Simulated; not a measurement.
## Two states of Cs$_{2}$NiHg$_{2}$Cl$_{8}$

```
CELL_PARAMETERS angstrom
5.97445 3.42734 -0.08757
5.98042 -3.43741 0.00746
3.46085 0.12713 -9.47344
ATOMIC_POSITIONS crystal
Cl 0.93374 0.91262 0.67269
Cl 0.11427 0.06745 0.28763
Cs 0.41310 0.41260 0.81770
Cs 0.66207 0.57928 0.17971
Ni 0.03997 0.99070 0.00515
Cl 0.38018 0.35253 0.49373
Cl 0.63492 0.67668 0.49902
Hg 0.12271 0.17299 0.61373
Hg 0.84757 0.85800 0.40541
Cl 0.86501 0.41583 0.86853
Cl 0.62342 0.08685 0.13332
Cl 0.11057 0.63671 0.09761
Cl 0.31090 0.93526 0.87104
```

Level: PBE, with U_eff = 1.25 eV on Ni d (all-electron-ortho-atomic projectors); 420 eV; 3×3×2 (shifted by 0.5, 0, 0 steps) mesh; gaussian occupations (width 0.0139 eV); the program, fixed geometry. The cell carries a charge of +1 e on a uniform background.

State A: Ni5 up (collinear spin). State B: no moments (no spin polarisation).

Q: Which state is lower, and how do they differ?

A: State A is lower by 22.3 meV an atom at zero smearing.

```json
{"state": "A", "free energy (meV/atom)": "0.0", "largest moment in a small sphere (μB)": "0.75", "net moment (μB/cell)": "1.00", "gap on mesh (eV)": "0.44", "pressure (GPa)": "n/a", "largest force (eV/Å)": "7.32"}
{"state": "B", "free energy (meV/atom)": "22.2", "largest moment in a small sphere (μB)": "0.00", "net moment (μB/cell)": "0.00", "gap on mesh (eV)": "metal", "pressure (GPa)": "n/a", "largest force (eV/Å)": "6.92"}
```

Origin: a cell with a point defect, so it need not be a known compound. Caveats: an odd or shifted mesh can miss the band edges, so this level's true gap may be smaller; no spin-orbit coupling, which can shift this gap by tenths of an eV; atoms or cell far from equilibrium; charged cell with a uniform background; gaps of Fe, Co and Ni magnets come out low on these datasets; odd electron count without spin polarisation, so a magnetic state may lie lower; the k mesh is coarse if the cell is a metal.

Cost: of two timed runs behind this (inputs of 13 atoms), the shorter took 2.8 min of wall time and the longer 5.2 min, on 2 threads of AMD EPYC 7R43 (Zen 3). Launch command: `dft run input.yaml --threads 2 --pin off --max-ram 5120MiB --backend cpu --events-out ev --progress --plain --runs-dir out`. The hosts were shared with other jobs. The program was a development build.
